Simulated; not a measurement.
Computed with DFT PBE, scalar-relativistic, plane waves, PAW. All cells share a 420 eV cutoff and Γ-centred k meshes spaced at most about 0.3 Å⁻¹ (about 0.25 or finer for metals, 2π included). No spin polarisation in the final relaxations.

These are static total energies at zero pressure.

Compare these two cells of Sn3PN, each relaxed at this level.

A.

```
CELL_PARAMETERS angstrom
5.18069 0.00000 0.00000
0.00000 5.18069 0.00000
0.00000 0.00000 5.18069
ATOMIC_POSITIONS crystal
Sn 0.50000 0.00000 0.50000
Sn 0.00000 0.50000 0.50000
Sn 0.50000 0.50000 0.00000
P 0.50000 0.50000 0.50000
N 0.00000 0.00000 0.00000
```

B.

```
CELL_PARAMETERS angstrom
4.79271 0.00000 0.00000
0.00000 4.79271 0.00000
0.00000 0.00000 4.79271
ATOMIC_POSITIONS crystal
Sn 0.00000 0.50000 0.50000
Sn 0.50000 0.50000 0.00000
Sn 0.50000 0.00000 0.50000
P 0.00000 0.00000 0.00000
N 0.50000 0.50000 0.50000
```

Question: Which placement of the atoms is lower in energy, and by how much?

Answer: B is lower, by 0.86 eV/atom. The two share one framework of sites and differ in which element sits where. A has the antiperovskite type, space group Pm-3m (No. 221), 27.8 Å³/atom and no gap on its mesh; B has the antiperovskite type, space group Pm-3m (No. 221), 22.0 Å³/atom and no gap. Counting N or P atoms around Sn (for each partner element, those within 1.25 times its shortest distance or 1.15 times the sum of covalent radii, where it is the nearest in units of that sum or under 1.3), A and B both have Sn 2. The denser one is the lower, and pressure would at first widen the difference. Even the lower one lies +0.61 eV/atom against the reference forms of the elements (uncorrected), so neither is stable at this level. Both come from invented guesses. A third cell relaxed alike, in Amm2, lies 189 meV/atom below the lower of the two.

N stands nearly free of neighbours here, and without spin polarisation the energy of such atoms comes out too high. Cells relaxed within their symmetry can be saddle points.

Time and hardware: 3 of the runs behind this (PBE cell relaxation; inputs of 5 atoms) took 20 s to 10 min of wall time each, on one thread of Arm Neoverse V1. Launch command: `dft run input.yaml --threads 1 --pin off --max-ram 2560MiB --backend cpu --events-out ev --progress --plain --runs-dir out`. The hosts were shared, so the times are rough. The program was a development build.
